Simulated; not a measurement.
**Energy ranking of LaBe₂ structures**

Method: DFT PBE, scalar-relativistic, plane waves, PAW. All cells share a 420 eV cutoff and Γ-centred k meshes spaced at most about 0.3 Å⁻¹ (about 0.25 or finer for metals, 2π included). No spin polarisation.

Energies over the elements count from the elements' standard structures at the same level, with no fitted energy shifts.

These are static total energies at zero pressure. Larger cells and other orderings weren't all tried, so the list isn't exhaustive.

Invented guesses were relaxed alike, and ends that match in structure were merged. ΔE counts from the first row. Coordination counts all near atoms (those within 1.25 times the shortest distance at each site; a plus sign parts nearer from farther groups; a slash parts the counts of unlike sites).

| # | reached from | type and space group | atoms | Å³/atom | coordination | ΔE (meV/atom) | gap on mesh (eV) |
| --- | --- | --- | --- | --- | --- | --- | --- |
| 1 | random cell | P3m1 (No. 156) | 6 | 20.3 | La 6/7, Be 6 | 0 | 0.00 |
| 2 | LuZn2 type (Imma) | Imma (No. 74) | 6 | 17.4 | La 14, Be 4+2 | 86 | 0.00 |
| 3 | EuSi2 type (I4_1/amd) | ThSi2, I4_1/amd (No. 141) | 6 | 19.4 | La 12, Be 3 | 163 | 0.00 |

The lowest: Space group P3m1 (No. 156), trigonal, a = 4.132 Å, c = 8.246 Å. La on its first site is surrounded by 7 Be at 2.95–3.06 Å and 9 La at 4.05–4.13 Å; around La on its second site lie 6 Be at 2.96–3.13 Å and 9 La at 4.05–4.13 Å; Be on a site of symmetry m has 6 Be at 2.06–2.18 Å and 3 La at 2.96–3.06 Å; Be on a site of symmetry 3m has 6 Be at 2.18 Å, 1 La at 2.95 Å and 3 La at 3.13 Å. Its energy over the elements is +0.07 eV/atom. It can't be a ground state, since the elements alone are lower. An observed structure of this formula, if there is one, may be missing.

```cif
data_structure
_symmetry_space_group_name_H-M 'P3m1'
_symmetry_Int_Tables_number 156
_cell_length_a 4.1320
_cell_length_b 4.1320
_cell_length_c 8.2458
_cell_angle_alpha 90.000
_cell_angle_beta 90.000
_cell_angle_gamma 120.000
_cell_volume 121.92
loop_
_atom_site_label
_atom_site_type_symbol
_atom_site_symmetry_multiplicity
_atom_site_Wyckoff_symbol
_atom_site_fract_x
_atom_site_fract_y
_atom_site_fract_z
_atom_site_occupancy
La1 La 1 a 0.00000 0.00000 0.72783 1
La2 La 1 b 0.33333 0.66667 0.12469 1
Be1 Be 3 d 0.50040 0.49960 0.45356 1
Be2 Be 1 a 0.00000 0.00000 0.37022 1
```

The second: Space group Imma (No. 74), orthorhombic, a = 4.434 Å, b = 7.277 Å, c = 6.468 Å. Around La lie 8 Be at 2.91–3.01 Å, 2 La at 3.20 Å, 4 Be at 3.34 Å, 2 La at 3.76 Å, 2 Be at 3.95 Å and 2 La at 4.43 Å; around Be lie 4 Be at 2.34–2.54 Å, 4 La at 2.91–3.01 Å and 2 La at 3.34 Å. Counting all near atoms, the first has La 6/7, Be 6 and the second has La 14, Be 4+2. Cells relaxed within their symmetry can be saddle points.

```yaml
crystal:
  lattice:
    - [-2.21706, 3.63865, 3.23402]
    - [2.21706, -3.63865, 3.23402]
    - [2.21706, 3.63865, -3.23402]
  atoms:
    - { symbol: La, position: [0.32176, 0.07176, 0.25000] }
    - { symbol: La, position: [0.67824, 0.92824, 0.75000] }
    - { symbol: Be, position: [0.73881, 0.65395, 0.08485] }
    - { symbol: Be, position: [0.26119, 0.34605, 0.91514] }
    - { symbol: Be, position: [0.06910, 0.65395, 0.41514] }
    - { symbol: Be, position: [0.93090, 0.34605, 0.58486] }
```

Some candidate types were left out of the draw beforehand, so a known form may be missing.
